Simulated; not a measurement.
**How far is PAW off for ZnO?**

```yaml
crystal:
  lattice:
    - [-0.01155, 2.30901, 2.30901]
    - [2.30901, -0.01155, 2.30901]
    - [2.29747, 2.29747, 0.00000]
  atoms:
    - { symbol: Zn, position: [0.00000, 0.00000, 0.00000] }
    - { symbol: O, position: [0.25000, 0.25000, 0.25000] }
```

Atom numbers follow the list: Zn1, O2.

The structure comes from a relaxation in the same program, started in the zincblende type. Whether it is a known phase or the ground state wasn't checked. The listed cell was then made from it by scaling, straining or moving an atom.

Levels of theory: DFT, PBE, PAW with the program's default frozen-core files, scalar-relativistic; DFT, PBE, all-electron LAPW, scalar-relativistic.

For PAW: a Γ-centred 13×13×13 k mesh, Fermi–Dirac smearing of 0.03 eV, cutoff 420 eV, no spin polarisation. LAPW targets a basis error of 0.25 meV/atom. The runs share mesh, smearing and spin set-up. Plane-wave (PAW) pressures include the program's estimate of the Pulay term.

Stress and pressure are positive in compression.

The change that made this cell: xy engineering shear strain of -1 %.

PAW results:

| quantity | PAW |
| --- | --- |
| pressure (GPa) | 0.03 |
| stress xy (GPa) | 1.05 |
| force on Zn1, z (eV/Å) | -0.061 |
| force on O2, z (eV/Å) | 0.061 |
| band gap (eV) | 0.626 |

Question: What does LAPW (all electrons) give for the same quantities?

Answer: 
```csv
quantity,LAPW
pressure (GPa),-0.06
stress xy (GPa),1.05
"force on Zn1, z (eV/Å)",-0.061
"force on O2, z (eV/Å)",0.061
band gap (eV),0.640
```

Cost: of two timed runs behind this (inputs of 2 atoms), the shorter took 5.7 s of wall time and the longer 68 s, on one thread (processor not recorded). The program was a development build.
